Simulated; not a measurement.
# MgH2: stable or not

The structure comes from a generated guess, relaxed at this level; another structure or a mixture of phases may lie lower.

These are results of an electronic-structure code, DFT PBE, scalar-relativistic, plane waves, PAW, not measurements. Cutoff 420 eV, Γ-centred 6×6×4 mesh (9-atom cell), Gaussian smearing of 0.02 eV, no spin polarisation.

Space group P6_222 (No. 180). a = 5.718 Å, b = 5.718 Å, c = 6.282 Å, α = 90.00°, β = 90.00°, γ = 120.00°
```
atom  site  symmetry       x       y       z
  Mg    3c       222  0.0000  0.5000  0.6667
   H    6j       ..2  0.7902  0.5805  0.5000
```

Formation energies are uncorrected and refer to the elements' standard structures at the same level (H₂ as a molecule).

**Question.** These tests were run: energy against the elements; phonons on a 2×2×1 q mesh. What do they show?

**Answer.**

| test | result |
| --- | --- |
| energy against the elements | −0.069 eV/atom |
| phonons on a 2×2×1 q mesh | imaginary modes down to 99i cm⁻¹ |

It fails one test: phonons on a 2×2×1 q mesh. So it isn't even a local minimum.

With hydrogen, zero-point motion can shift formation energies by some tens of meV/atom. The run for the phonons used a 6×6×4 k mesh.

Wall times, where recorded: PBE single point (9 atoms), 5 s; PBE cell relaxation (2 runs, 9 atoms), 26 to 38 s each; PBE phonon run, 7.2 min. They ran on one thread of Arm Neoverse V2. This isn't a like-for-like benchmark. The hosts were shared with other jobs. The program was a development build.
